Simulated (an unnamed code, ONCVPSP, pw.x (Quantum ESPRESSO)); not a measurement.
**silicon (Si): does the ONCV potential hold in the solid?**

```
Element                 : Si (Z = 14)
Generator               : ONCVPSP 4.0.1.1 (patched build)
Type                    : optimised norm-conserving Vanderbilt (ONCV)
Functional              : PBE
Relativity              : scalar-relativistic
Frozen core             : [Ne]
Valence charge          : 4
Reference configuration : 3s2 3p0.5 (charge +1.5)
Partial waves           : 3s: rc 1.55 bohr, ncon 4, nbas 9, qcut 5.1 1/bohr, 2 projectors, debl 2.9 Ha; 3p: rc 1.65 bohr, ncon 4, nbas 9, qcut 4.7 1/bohr, 2 projectors, debl 4.6 Ha
Local potential         : polynomial inside 1.10 bohr (lpopt 5, dvloc0 6 Ha)
Core correction         : Teter function, fcfact 3, rcfact 1.4
```

Atomic tests: cutoffs needed: 8.4 Ha and 11 Ha (the cutoffs (Ha) at which the residual kinetic energy of the hardest occupied pseudo-wave falls to 1 and 0.1 mHa per electron); ghost test: no bound ghost flagged; no localised positive-energy state flagged; largest excitation error: +3.1 meV (all-electron minus pseudo) for 3s2 3p2, out of 4 test configurations.

Crystal test: diamond Si in pw.x 7.5, no spin, 8³ k-points, Fermi–Dirac smearing 0.01 Ry, cutoffs 50/200 Ry. The reference is all-electron LAPW (unnamed code) with the same functional, mesh and smearing; V0 and B0 come from Birch–Murnaghan fits to the pressures at five volumes. Errors are pseudo minus all-electron; Δ is the rms difference of the E(V) curves that follow from these fits, minima aligned, over ±6 % about the mean V0. Mesh and smearing are coarse, so the numbers serve the comparison and aren't converged zero-temperature values; the lattice is a test structure that the element need not adopt.

All-electron: a0 = 5.469 Å (V0 = 20.45 Å³/atom), B0 = 88.5 GPa.

Problem. How far does the potential miss the all-electron equation of state?

Solution. mean pressure error (GPa): +1.19; a0 (Å): 5.494; a0 error (%): +0.44; B0 error (%): -1.7; Δ (meV/atom): 5.2.

| V (Å³/atom) | P all-electron (GPa) | P pseudo (GPa) |
| --- | --- | --- |
| 19.440 | 5.01 | 6.39 |
| 19.951 | 2.31 | 3.59 |
| 20.463 | -0.05 | 1.13 |
| 20.975 | -2.12 | -1.02 |
| 21.486 | -3.93 | -2.91 |

Problem. At the middle volume, how do free energy and pressure move when the wave cutoff is lowered (ecutrho kept at four times it)?

Solution.

| cutoff (Ry) | shift of F (meV/atom) | shift of P (GPa) |
| --- | --- | --- |
| 22 | +3.3 | -0.11 |
| 30 | +1.1 | +0.02 |
| 40 | +0.7 | +0.02 |

The run at the middle volume (29 k-points, 8 iterations) took about 13 s on one core of a shared host (Neoverse-N1, 64 threads, 124 GiB, load 58).
